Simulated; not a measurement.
All numbers below come from DFT PBE, scalar-relativistic, plane waves, PAW. Settings: cutoff 420 eV, Γ-centred meshes spaced at most about 0.3 Å⁻¹, and about 0.25 Å⁻¹ or finer for metals (2π included), Gaussian smearing. Spin is collinear in cells that carry moments; the others ran without spin or lost their moments.

These are static total energies at zero pressure.

Two relaxed structures of MnB4W:

1. (opposed moments near 1.3 μB on the magnetic atoms; signs in the order of the file + − 0 0 0 0 0 0 0 0 0 0)

```yaml
crystal:
  lattice:
    - [2.98808, 0.00000, 0.00000]
    - [-1.49404, 2.58775, 0.00000]
    - [0.00000, 0.00000, 13.21803]
  atoms:
    - { symbol: Mn, position: [0.00000, 0.00000, 0.89896] }
    - { symbol: Mn, position: [0.00000, 0.00000, 0.10104] }
    - { symbol: B, position: [0.33333, 0.66667, 0.20976] }
    - { symbol: B, position: [0.00000, 0.00000, 0.25784] }
    - { symbol: B, position: [0.66667, 0.33333, 0.50000] }
    - { symbol: B, position: [0.00000, 0.00000, 0.50000] }
    - { symbol: B, position: [0.33333, 0.66667, 0.79024] }
    - { symbol: B, position: [0.00000, 0.00000, 0.74216] }
    - { symbol: B, position: [0.66667, 0.33333, 0.00000] }
    - { symbol: B, position: [0.33333, 0.66667, 0.00000] }
    - { symbol: W, position: [0.33333, 0.66667, 0.37665] }
    - { symbol: W, position: [0.33333, 0.66667, 0.62335] }
```

2. (no moments)

```yaml
crystal:
  lattice:
    - [2.98195, 0.00000, 0.00000]
    - [-1.49098, 2.58245, 0.00000]
    - [0.00000, 0.00000, 13.17439]
  atoms:
    - { symbol: Mn, position: [0.00000, 0.00000, 0.89991] }
    - { symbol: Mn, position: [0.00000, 0.00000, 0.10009] }
    - { symbol: B, position: [0.33333, 0.66667, 0.20865] }
    - { symbol: B, position: [0.00000, 0.00000, 0.25709] }
    - { symbol: B, position: [0.66667, 0.33333, 0.50000] }
    - { symbol: B, position: [0.00000, 0.00000, 0.50000] }
    - { symbol: B, position: [0.33333, 0.66667, 0.79135] }
    - { symbol: B, position: [0.00000, 0.00000, 0.74291] }
    - { symbol: B, position: [0.66667, 0.33333, 0.00000] }
    - { symbol: B, position: [0.33333, 0.66667, 0.00000] }
    - { symbol: W, position: [0.33333, 0.66667, 0.37560] }
    - { symbol: W, position: [0.33333, 0.66667, 0.62440] }
```

Question: Which magnetic state is lower, and by how much?

Answer: Cell 1 is lower, by 9 meV/atom. The two are one arrangement of atoms in two magnetic states, so this is the energy between those states, with the strain that each brings. Cell 1 has space group P-6m2 (No. 187), 8.5 Å³/atom and no gap on its mesh; cell 2 has space group P-6m2 (No. 187), 8.5 Å³/atom and no gap. Both come from invented guesses.

The k mesh leaves some 4 meV/atom of noise in the energy of each metallic cell. These runs have no spin–orbit coupling, which can matter for W. Another magnetic order may lie lower. Cells relaxed within their symmetry can be saddle points.
